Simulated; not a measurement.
This As3Se structure is the end of a relaxation. The cell was found from a proposed guess, not taken from experiment.

Theory: DFT PBE, scalar-relativistic, plane waves, PAW. Cutoff 420 eV, Γ-centred mesh, Gaussian smearing, no spin polarisation.

```
As Se
1.0
     1.98911    1.14841   14.30126
    -1.98911    1.14841   14.30126
     0.00000   -2.29683   14.30126
As Se
6 2
Direct
  0.42896 0.42896 0.42896
  0.57104 0.57104 0.57104
  0.69027 0.69027 0.69027
  0.05164 0.05164 0.05164
  0.30973 0.30973 0.30973
  0.94836 0.94836 0.94836
  0.79034 0.79034 0.79034
  0.20966 0.20966 0.20966
```

The zero of energy is the elements' standard structures at the same level; no fitted shifts are applied.

Question: Find its symmetry and describe it.

Answer: R-3m (No. 166). Conventional cell: a = 3.978 Å, c = 42.904 Å. As on its first site has 3 Se at 2.59 Å and 3 As at 2.97 Å; As on its second site has 3 As at 2.59 Å and 3 As at 3.06 Å; As on its third site is surrounded by 3 As at 2.59 Å and 3 As at 2.97 Å; around Se lie 3 As at 2.59 Å.

Question: What is its formation energy per atom?

Answer: +0.09 eV/atom. The separate elements lie lower, so it is unstable against them.

Question: Is it a metal?

Answer: Yes, bands cross the Fermi level on the 12×12×12 mesh.

The last run used a 12×12×12 mesh for its 8-atom cell and Gaussian smearing of 0.10 eV. Weakly bound directions are ill-defined at this level, which has no dispersion term. The reference forms of As and Se are held partly by dispersion forces, which this level lacks. Symmetry constrained the relaxation, so the result can be a saddle point. Another cell of the same search, in P2_1/m, lies 50 meV/atom lower, so this cell isn't the stable form at this level.

Timing: 3 of the runs behind this (PBE cell relaxation; inputs of 8 atoms) needed 4 to 15 min of wall time each, on 1 to 4 threads of AMD EPYC 7571. Launch command of the longest: `dft run input.yaml --threads 4 --pin off --max-ram 10240MiB --backend cpu --events-out ev --progress --plain --runs-dir out`. The hosts were shared with other jobs. The program was a development build.
